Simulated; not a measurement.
Method: DFT PBE, scalar-relativistic, plane waves, PAW. All cells share a 420 eV cutoff and Γ-centred k meshes spaced about 0.3 Å⁻¹ or finer (0.25 for metals, 2π included). No spin polarisation.

Temperature and zero-point effects are left out.

Compare these two cells of BC₇, each relaxed at this level.

1.

```yaml
crystal:
  lattice:
    - [5.04082, 0.00000, 0.00000]
    - [-2.52041, 4.36548, 0.00000]
    - [0.00000, 0.00000, 3.81404]
  atoms:
    - { symbol: B, position: [0.00000, 0.00000, 0.00000] }
    - { symbol: C, position: [0.49790, 0.99581, 0.00000] }
    - { symbol: C, position: [0.65685, 0.82843, 0.00000] }
    - { symbol: C, position: [0.00419, 0.50210, 0.00000] }
    - { symbol: C, position: [0.17157, 0.82843, 0.00000] }
    - { symbol: C, position: [0.17157, 0.34315, 0.00000] }
    - { symbol: C, position: [0.49790, 0.50210, 0.00000] }
    - { symbol: C, position: [0.66667, 0.33333, 0.00000] }
```

2.

```yaml
crystal:
  lattice:
    - [5.03954, 0.00000, 0.00000]
    - [-2.51977, 4.36437, 0.00000]
    - [0.00000, 0.00000, 8.51831]
  atoms:
    - { symbol: B, position: [0.33333, 0.66667, 0.25000] }
    - { symbol: B, position: [0.66667, 0.33333, 0.75000] }
    - { symbol: C, position: [0.50474, 0.49526, 0.25000] }
    - { symbol: C, position: [0.33717, 0.16858, 0.25000] }
    - { symbol: C, position: [0.50474, 0.00948, 0.25000] }
    - { symbol: C, position: [0.00000, 0.00000, 0.25000] }
    - { symbol: C, position: [0.83142, 0.16858, 0.25000] }
    - { symbol: C, position: [0.83142, 0.66283, 0.25000] }
    - { symbol: C, position: [0.99052, 0.49526, 0.25000] }
    - { symbol: C, position: [0.49526, 0.50474, 0.75000] }
    - { symbol: C, position: [0.00948, 0.50474, 0.75000] }
    - { symbol: C, position: [0.00000, 0.00000, 0.75000] }
    - { symbol: C, position: [0.16858, 0.83142, 0.75000] }
    - { symbol: C, position: [0.16858, 0.33717, 0.75000] }
    - { symbol: C, position: [0.66283, 0.83142, 0.75000] }
    - { symbol: C, position: [0.49526, 0.99052, 0.75000] }
```

**Question.** Which form is favoured at zero pressure, and by what margin per atom?

**Answer.** They are level within the accuracy (under 1 meV/atom apart). Cell 1 has space group P-6m2 (No. 187), 10.5 Å³/atom and no gap on its mesh; cell 2 has space group P6_3/mmc (No. 194), 11.7 Å³/atom and no gap. Cell 1 and cell 2 both hold C–C nets. Even the lower one lies +0.16 eV/atom against the reference forms of the elements (uncorrected), so neither is stable at this level. In cell 1, B has 3 C at 1.50 Å; around C on a site of symmetry mm2 lie 3 C at 1.42–1.47 Å; C on a second site of symmetry mm2 has 2 C at 1.42 Å and 1 B at 1.50 Å; 1 more site not described. In cell 2, B is surrounded by 3 C at 1.50 Å; C on a site of symmetry mm2 is surrounded by 2 C at 1.43 Å and 1 B at 1.50 Å; C on a second site of symmetry mm2 is surrounded by 3 C at 1.43–1.47 Å; 1 more site not described. Both come from trial cells of a structure search, whose lowest cell (P6/mmm, 11.9 Å³/atom) lies 31 meV/atom below the lower of the two.

The k mesh leaves some 4 meV/atom of noise in the energy of each metallic cell. Weakly bound directions are ill-defined at this level, which has no dispersion term (P-6m2, P6_3/mmc), and this can change margins and order among such cells. In P-6m2 an odd number of electrons in the primitive cell allows no gap without spin; a larger cell or a magnetic state could open one. Trial moments fell under 0.15 μB along the way in P-6m2 and P6_3/mmc; another start might hold them. With atoms moved at random, cell 1 came back. Cell 2 had no clear such test and can be a saddle point. Some structure types and database cells were kept out of the candidates from the start, so a known form may be missing.

Wall times with 8 to 16 atoms in the input, where recorded: PBE single point (4 runs), 14 to 24 s each; PBE cell relaxation (3 runs), 20 to 22 s each. They ran on one thread of Arm Neoverse V2. Launch command: `dft run input.yaml --threads 1 --pin off --max-ram 2560MiB --backend cpu --events-out ev --progress --plain --runs-dir out`. This isn't a like-for-like benchmark. The hosts were shared with other jobs. The program was a development build.
